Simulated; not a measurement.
The elements of this relaxed trial crystal are hidden behind letters.

```
lattice vectors (Å)
   3.2549    0.0000    0.0000
  -1.6274    2.8188    0.0000
   0.0000    0.0000   11.9812
fractional positions
X 0.6667 0.3333 0.8175
X 0.3333 0.6667 0.1825
X 0.6667 0.3333 0.3935
X 0.3333 0.6667 0.6065
Z 0.0000 0.0000 0.0000
```

Computed with an electronic-structure code, DFT PBE, scalar-relativistic, plane waves, PAW. Cutoff 420 eV, Γ-centred 12×12×4 mesh (5-atom cell), Gaussian smearing of 0.10 eV, no spin polarisation.

* Space group: P-3m1 (No. 164)
* Conventional cell: a = 3.255 Å, c = 11.981 Å
* Volume per atom: 21.99 Å³
* Density: 6.05 g/cm³
* Formation energy: −0.29 eV/atom
* Gap on the 12×12×4 mesh of the 5-atom cell: 0 eV (a metal)

Energies are uncorrected and count from the elements' standard states at the same level.

**Question.** X is a d-block element of period 5 and Z is a p-block element of period 3. Which elements are they?

**Answer.** X = Zr, Z = Cl, so the formula is Zr4Cl. Density times volume gives a mean mass of 6.05 × 21.99/1.6605 = 80.1 u per atom, and this set has 80.1 u. Around Zr on its first site lie 3 Cl at 2.88 Å and 9 Zr at 3.15–3.25 Å; Zr on its second site has 12 Zr at 3.15–3.25 Å; around Cl lie 6 Zr at 2.88 Å and 6 Cl at 3.25 Å. Other sets within the hints have nearly the same mass, so mass alone doesn't settle it; this one was computed.

Symmetry constrained the relaxation, so the result can be a saddle point. Another cell of the same search, in P-3m1, lies 194 meV/atom lower, so this cell isn't the stable form at this level.

Wall-clock times, where recorded: PBE single point (5 atoms), 11 s; PBE cell relaxation (3 runs, 5 to 10 atoms), 19 s to 2.9 min each. They ran on one thread of Intel Xeon 6975P-C (Granite Rapids). Launch command: `dft run input.yaml --threads 1 --pin off --max-ram 2560MiB --backend cpu --events-out ev --progress --plain --runs-dir out`. This isn't a like-for-like benchmark. The hosts were shared, so the times are rough. The program was a development build.
